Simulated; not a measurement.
## What strain does to Cs3Sb (BiF3 type)

Cs3Sb built on the BiF3 prototype, relaxed with r2SCAN. Space group Fm-3m (No. 225), cubic; conventional cell a = 9.215 Å, 48.90 Å³ an atom. Cs has 4 Cs at 3.99 Å and 4 Sb at 3.99 Å; Cs has 8 Cs at 3.99 Å; Sb has 8 Cs at 3.99 Å.

The axes x, y and z are those of this cell:
```
CELL_PARAMETERS angstrom
0.00000 4.60729 4.60729
4.60729 0.00000 4.60729
4.60729 4.60729 0.00000
ATOMIC_POSITIONS crystal
Cs 0.25000 0.25000 0.25000
Cs 0.75000 0.75000 0.75000
Cs 0.50000 0.50000 0.50000
Sb 0.00000 0.00000 0.00000
```

Unstrained: PBE gives an indirect gap of 0.752 eV, from X to Γ; the least direct gap is 1.147 eV at Γ. The r2SCAN gap is indirect, 1.282 eV (X to Γ), below the direct gap of 1.512 eV at X. The HSE06 gap is indirect, 1.317 eV (X to Γ), below the direct gap of 1.727 eV at Γ. Meshes: PBE 6×6×6, r2SCAN 6×6×6, HSE06 4×4×4. Strains are changes of length per length, and xy shears are angles. After each strain the atoms were relaxed again with r2SCAN within the symmetry that the strain leaves, so tilts or polar shifts that break it weren't tested; points keep the names that they have in the unstrained zone. Spin-unpolarised throughout. Whether this structure exists isn't addressed.

Changes of the least gap in eV (an overlap counts as a negative gap):

| strain | volume change (%) | space group | PBE | r2SCAN | HSE06 | energy rise, r2SCAN (meV/atom) |
| --- | --- | --- | --- | --- | --- | --- |
| xy shear, engineering strain (angle) +1.63 % | 0.0 | Immm | -0.004 | -0.005 | -0.004 | 0.5 |

Xy shear, engineering strain (angle) +1.63 %. HSE06: the gap goes from 1.317 to 1.313 eV (-0.004 eV). Stress change with r2SCAN, compression positive: xx 0.00, yy 0.00, zz +0.01, xy -0.18 GPa.

No spin-orbit coupling is included; it can move band edges with weight on the heavy atoms by tenths of an eV.

The meshes of the hybrids are coarse, so their gaps aren't converged to the digits shown.

Wall-clock times with 4 atoms in the input: PBE single point (2 runs), 0.82 to 9.3 s each; r2SCAN single point (2 runs), 1.7 to 21 s each; HSE06 single point (2 runs), 47 s to 5 min each. They ran on 4 threads of AMD EPYC 9R45 (Zen 5), where recorded. Launch command of the longest: `dft run input.yaml --threads 4 --pin off --max-ram 3686MiB --backend cpu --events-out ev --progress --plain --runs-dir out`. The times give a sense of scale, and aren't a controlled comparison. Some hosts were shared with other jobs. The program was a development build.
